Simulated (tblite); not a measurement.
# AlAs at GFN1-xTB (tblite): moving one setting at a time

Aim: start from a run with usual settings and see what each changed setting does to the results.

Computed with tblite 0.8.0 (GFN1-xTB (tblite), atoms fixed, no spin polarisation, unless a step's input says otherwise).

## Step 1: Starting point

Symmetry: F-43m, No. 216, cubic system. Conventional cell: a = 5.678 Å, b = 5.678 Å, c = 5.678 Å, α = 90.00°, β = 90.00°, γ = 90.00°. Around Al (site symmetry -43m) lie 4 As at 2.46 Å. As (site symmetry -43m) has 4 Al at 2.46 Å as nearest neighbours.

As a file:

```
Al As
1.0
     0.00000    2.83892    2.83892
     2.83892    0.00000    2.83892
     2.83892    2.83892    0.00000
Al As
1 1
Cartesian
  0.0000 0.0000 0.0000
  1.4195 1.4195 1.4195
```

The structure type (zincblende) is imposed and need not be the compound's stable one.

## Step 2: The reference run

Input file run.py:

```python
import json
from ase import Atoms
from ase.build import make_supercell
from ase.units import Bohr, GPa, Hartree
from tblite.interface import Calculator

atoms = Atoms(['Al', 'As'],
              cell=[[0.0, 2.83892464, 2.83892464], [2.83892464, 0.0, 2.83892464], [2.83892464, 2.83892464, 0.0]],
              scaled_positions=[[0.0, 0.0, 0.0], [0.25, 0.25, 0.25]],
              pbc=True)
cluster = make_supercell(atoms, [[-2, 2, 2], [-2, -2, 2], [2, -2, 2]])
calc = Calculator('GFN1-xTB', cluster.numbers, cluster.positions / Bohr, lattice=cluster.cell[:] / Bohr, periodic=cluster.pbc)
calc.set('temperature', 0.02 / Hartree)
calc.set('max-iter', 150)
res = calc.singlepoint()
levels = res.get('orbital-energies') * Hartree
nv = round(res.get('orbital-occupations').sum() / 2)
cells = len(cluster) // len(atoms)
out = {'energy_per_cell': res.get('energy') * Hartree / cells, 'homo': levels[nv - 1], 'lumo': levels[nv],
       'stress': (-res.get('virial') * Hartree / cluster.get_volume() / GPa).tolist(), 'charges': res.get('charges')[:len(atoms)].tolist(), 'electrons': 2 * nv / cells}
json.dump(out, open('results.json', 'w'))
for key, value in out.items():
    print(key, value)
```

Launch:

```
python run.py
```

What it wrote:

```text
------------------------------------------------------------
  cycle        total energy    energy error   density error
------------------------------------------------------------
      1     -118.9858595978  -1.1886635E+02   4.3539516E-01
      2     -116.7515520853   2.2343075E+00   3.7002277E-01
      3     -112.6901230905   4.0614290E+00   3.3453877E-01
      4     -119.5245851977  -6.8344621E+00   2.0862843E-02
      5     -119.5390764380  -1.4491240E-02   5.9270620E-03
      6     -119.5398398414  -7.6340340E-04   1.6779067E-03
      7     -119.5401712243  -3.3138283E-04   4.9235382E-04
      8     -119.5401981868  -2.6962576E-05   1.4099188E-04
      9     -119.5402000027  -1.8158350E-06   3.7165560E-06
     10     -119.5402000035  -8.2162899E-10   2.8303591E-06
------------------------------------------------------------

 total:                                   5.498 sec
energy_per_cell -101.65170399142147
homo -8.122472425740327
lumo -7.55721619085478
stress [[-3.5321729686086094, -1.652594296144379e-08, 1.6525717129824556e-08], [-1.6525943003864343e-08, -3.532172968608527, 1.6525932866813344e-08], [1.652571760493855e-08, 1.6525932994191677e-08, -3.532172968608596]]
charges [-0.053057101869258494, 0.05305025267469138]
electrons 8.0
```

It took 6.2 s on 1 thread of Arm Neoverse V1, shared host; peak memory 0.14 GiB.

Gap 0.57 eV; pressure -3.5 GPa. The 64 atoms of the cluster fold only a few k-points onto the zone centre, so gap and energy may not be converged in the cluster's size.

## Step 3: Change: accuracy = 0.01

Edit run.py of step 2 so:

```diff
@@ -14,2 +14,3 @@
 calc.set('max-iter', 150)
+calc.set('accuracy', 0.01)
 res = calc.singlepoint()
```

Launch:

```
python run.py
```

What it wrote:

```text
------------------------------------------------------------
  cycle        total energy    energy error   density error
------------------------------------------------------------
      1     -118.9858595978  -1.1886635E+02   4.3539516E-01
      2     -116.7515520853   2.2343075E+00   3.7002277E-01
      3     -112.6901230905   4.0614290E+00   3.3453877E-01
      4     -119.5245851977  -6.8344621E+00   2.0862843E-02
      5     -119.5390764380  -1.4491240E-02   5.9270620E-03
      6     -119.5398398414  -7.6340340E-04   1.6779067E-03
      7     -119.5401712243  -3.3138283E-04   4.9235382E-04
      8     -119.5401981868  -2.6962576E-05   1.4099188E-04
      9     -119.5402000027  -1.8158350E-06   3.7165560E-06
     10     -119.5402000035  -8.2162899E-10   2.8303591E-06
     11     -119.5402000036  -1.2184387E-10   1.7890679E-06
     12     -119.5402000035   8.6927798E-11   1.6368138E-06
     13     -119.5402000037  -2.0357049E-10   1.6987494E-07
------------------------------------------------------------

 total:                                   5.827 sec
energy_per_cell -101.65170399162417
homo -8.122471286153468
lumo -7.557222682157901
stress [[-3.5321785982790432, -1.6519339792201665e-08, 1.651940649583037e-08], [-1.6519340020555934e-08, -3.5321785982789073, 1.6519585494554227e-08], [1.6519406371831805e-08, 1.6519585518596784e-08, -3.532178598278459]]
charges [-0.05305818416682884, 0.053055452582578044]
electrons 8.0
```

Run time: 6.6 s. Hardware: 1 thread of Arm Neoverse V1, shared host; peak memory 0.14 GiB.

Against the reference run the gap moves by 0.00 eV and the energy by 0.0 meV/atom.

## Step 4: Change: method = IPEA1-xTB

Edit run.py of step 3 so:

```diff
@@ -11,6 +11,5 @@
 cluster = make_supercell(atoms, [[-2, 2, 2], [-2, -2, 2], [2, -2, 2]])
-calc = Calculator('GFN1-xTB', cluster.numbers, cluster.positions / Bohr, lattice=cluster.cell[:] / Bohr, periodic=cluster.pbc)
+calc = Calculator('IPEA1-xTB', cluster.numbers, cluster.positions / Bohr, lattice=cluster.cell[:] / Bohr, periodic=cluster.pbc)
 calc.set('temperature', 0.02 / Hartree)
 calc.set('max-iter', 150)
-calc.set('accuracy', 0.01)
 res = calc.singlepoint()
```

Launch:

```
python run.py
```

What it wrote:

```text
------------------------------------------------------------
  cycle        total energy    energy error   density error
------------------------------------------------------------
      1     -136.4448405493  -1.3635676E+02   5.1288671E-01
      2     -136.6318688831  -1.8702833E-01   2.7856151E-01
      3     -136.2944341944   3.3743469E-01   2.3702525E-01
      4     -137.2363286604  -9.4189447E-01   1.2411876E-03
      5     -137.2363303463  -1.6858859E-06   4.5485639E-04
      6     -137.2363307524  -4.0610900E-07   3.7851755E-06
------------------------------------------------------------

 total:                                   4.917 sec
energy_per_cell -116.6997116459797
homo -8.119653797629097
lumo -6.479277412076003
stress [[-3.8193977174090246, -5.313231858450186e-14, -1.1019716574908162e-13], [-5.381687353040274e-14, -3.819397717408852, 4.2234331979837867e-13], [-1.1013528656354686e-13, 4.227559254978745e-13, -3.819397717408829]]
charges [0.09556874912850671, -0.09556874912872323]
electrons 8.0
```

It took 5.7 s on 1 thread of Arm Neoverse V1, shared host; peak memory 0.14 GiB.

Totals of another method or basis aren't compared here.

## Step 5: Change: accuracy = 10.0

Edit run.py of step 4 so:

```diff
@@ -11,5 +11,6 @@
 cluster = make_supercell(atoms, [[-2, 2, 2], [-2, -2, 2], [2, -2, 2]])
-calc = Calculator('IPEA1-xTB', cluster.numbers, cluster.positions / Bohr, lattice=cluster.cell[:] / Bohr, periodic=cluster.pbc)
+calc = Calculator('GFN1-xTB', cluster.numbers, cluster.positions / Bohr, lattice=cluster.cell[:] / Bohr, periodic=cluster.pbc)
 calc.set('temperature', 0.02 / Hartree)
 calc.set('max-iter', 150)
+calc.set('accuracy', 10.0)
 res = calc.singlepoint()
```

Launch:

```
python run.py
```

What it wrote:

```text
------------------------------------------------------------
  cycle        total energy    energy error   density error
------------------------------------------------------------
      1     -118.9858570555  -1.1886635E+02   4.3539482E-01
      2     -116.7515461117   2.2343109E+00   3.7002305E-01
      3     -112.6901908708   4.0613552E+00   3.3453744E-01
      4     -119.5245839135  -6.8343930E+00   2.0862365E-02
      5     -119.5390744610  -1.4490547E-02   5.9270344E-03
      6     -119.5398378441  -7.6338311E-04   1.6779051E-03
      7     -119.5401692385  -3.3139435E-04   4.9234088E-04
      8     -119.5401961983  -2.6959811E-05   1.4099272E-04
      9     -119.5401980141  -1.8158559E-06   3.7162362E-06
------------------------------------------------------------

 total:                                   5.183 sec
energy_per_cell -101.65170229975307
homo -8.122463682000255
lumo -7.557220380246784
stress [[-3.532116645937268, -1.6539076446043925e-08, 1.6539107093606684e-08], [-1.653907655040124e-08, -3.5321166459364837, 1.653903377651159e-08], [1.6539107072903545e-08, 1.6539034213770193e-08, -3.5321166459370446]]
charges [-0.05305027401463025, 0.053061526482186205]
electrons 8.0
```

Wall time 5.9 s (1 thread of Arm Neoverse V1, shared host); peak memory 0.14 GiB.

Against the reference run the gap moves by 0.00 eV and the energy by 0.0 meV/atom.

## Step 6: Change: accuracy = 1000.0

Edit run.py of step 5 so:

```diff
@@ -14,3 +14,3 @@
 calc.set('max-iter', 150)
-calc.set('accuracy', 10.0)
+calc.set('accuracy', 1000.0)
 res = calc.singlepoint()
```

Launch:

```
python run.py
```

What it wrote:

```text
[... start of the log left out ...]
------------------------------------------------------------
  cycle        total energy    energy error   density error
------------------------------------------------------------
      1    -0.1195119783464   0.0000000E+00   0.0000000E+00
------------------------------------------------------------

tblite.exceptions.TBLiteRuntimeError: (sygvd) failed to solve eigenvalue problem. info=225
```

It took 1.2 s on 1 thread of Arm Neoverse V1, shared host; peak memory 0.13 GiB.

The program failed.

## Step 7: Change: cluster = 1x1x1

Edit run.py of step 6 so:

```diff
@@ -10,3 +10,3 @@
               pbc=True)
-cluster = make_supercell(atoms, [[-2, 2, 2], [-2, -2, 2], [2, -2, 2]])
+cluster = make_supercell(atoms, [[-1, 1, 1], [-1, -1, 1], [1, -1, 1]])
 calc = Calculator('GFN1-xTB', cluster.numbers, cluster.positions / Bohr, lattice=cluster.cell[:] / Bohr, periodic=cluster.pbc)
@@ -14,3 +14,2 @@
 calc.set('max-iter', 150)
-calc.set('accuracy', 1000.0)
 res = calc.singlepoint()
```

Launch:

```
python run.py
```

What it wrote:

```text
------------------------------------------------------------
  cycle        total energy    energy error   density error
------------------------------------------------------------
      1     -14.47852729034  -1.4463588E+01   5.0435995E-01
      2     -14.04401547920   4.3451181E-01   3.2958447E-01
      3     -13.99953578865   4.4479691E-02   4.4244059E-01
      4     -14.59339420993  -5.9385842E-01   1.2195972E-01
      5     -14.60942237826  -1.6028168E-02   9.5983938E-02
      6     -14.39139933191   2.1802305E-01   3.0468273E-01
      7     -14.39982558954  -8.4262576E-03   2.8533011E-01
      8     -14.61005402346  -2.1022843E-01   9.4564707E-02
      9     -14.60256185769   7.4921658E-03   1.1047750E-01
     10     -14.62740317053  -2.4841313E-02   4.8719894E-02
     11     -14.63228678514  -4.8836146E-03   2.5642427E-02
     12     -14.63259469999  -3.0791486E-04   2.3412093E-02
     13     -14.63413336585  -1.5386659E-03   4.9418881E-03
     14     -14.63414777565  -1.4409801E-05   4.4397858E-03
     15     -14.63420412359  -5.6347940E-05   6.8513819E-04
     16     -14.63420355990   5.6369154E-07   8.1294274E-04
     17     -14.63420545815  -1.8982504E-06   1.0784625E-04
     18     -14.63420549208  -3.3933786E-08   7.2382204E-06
------------------------------------------------------------

 total:                                   0.588 sec
energy_per_cell -99.55425370123444
homo -8.086989604177248
lumo -8.086989604177225
stress [[18.37833979641094, 2.4729591584775197e-08, -2.4727440921115e-08], [2.4729591394252656e-08, 18.378339796411073, -2.4737310661165468e-08], [-2.4727440104139443e-08, -2.47373112004134e-08, 18.37833979641252]]
charges [-0.009201655393416483, 0.009201778058651744]
electrons 8.0
```

Wall time 1.3 s (1 thread of Arm Neoverse V1, shared host); peak memory 0.095 GiB.

Against the reference run the gap moves by -0.57 eV and the energy by +1048.7 meV/atom. One cell at the zone centre alone can't describe the crystal.

## Step 8: Results

| change | ends | gap (eV) | energy (meV/atom) | pressure (GPa) | time |
| --- | --- | --- | --- | --- | --- |
| none | converged | 0.57 | 0 | -3.5 | 6.2 s |
| accuracy = 0.01 | converged | 0.00 | 0.0 | 0.0 | 6.6 s |
| method = IPEA1-xTB | converged | +1.08 | – | -0.3 | 5.7 s |
| accuracy = 10.0 | converged | 0.00 | 0.0 | 0.0 | 5.9 s |
| accuracy = 1000.0 | crashed | – | – | – | 1.2 s |
| cluster = 1x1x1 | converged | -0.57 | +1048.7 | +21.9 | 1.3 s |

The first row holds values, the others changes from it. Keys are the program's: temperature in eV (tblite) or K (CP2K), cutoffs in Ry, CUTOFP in Å. Among the numerical settings, cluster = 1x1x1 moves the energy most (+1048.7 meV/atom). 1 of the 5 changes gave no result. The changed runs test settings; they are no properties of the crystal.
